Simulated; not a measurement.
Relaxing Y₂Al

These are results of an electronic-structure code, DFT PBE, scalar-relativistic, plane waves, PAW, not measurements. Cutoff 420 eV, Γ-centred k mesh, Gaussian smearing, no spin polarisation in the final step.

This is the end of a relaxation of cell and atoms.

```xyz
6
Lattice="0.0000 6.3973 6.3973 6.3973 0.0000 6.3973 6.3973 6.3973 0.0000" Properties=species:S:1:pos:R:3 pbc="T T T"
Y     7.9966    7.9966    7.9966
Y     7.9966    4.7980    4.7980
Y     4.7980    4.7980    7.9966
Y     4.7980    7.9966    4.7980
Al    6.3973    6.3973    6.3973
Al    9.5959    9.5959    9.5959
```

Energies over the elements count from the elements' standard structures at the same level, with no empirical corrections.

(1) What space group does it have?

(2) How far does it lie from the elements in energy?

(3) Is it a metal?

Results:

(1) Fd-3m (No. 227). Conventional cell: a = 12.795 Å. Y has 2 Al at 2.77 Å; Al is coordinated by 4 Y at 2.77 Å.

(2) 1.52 eV/atom.

(3) Yes, bands cross the Fermi level on the 6×6×6 mesh.

The final run used a 6×6×6 mesh on its 6-atom cell and 0.10 eV smearing. The k mesh leaves about 4 meV/atom of noise in metals. The cell came from a trial start, so Y₂Al may not exist in this structure.

Cost: 3 runs of about 2 core-minutes in all, on Arm Neoverse V1 (shared hosts).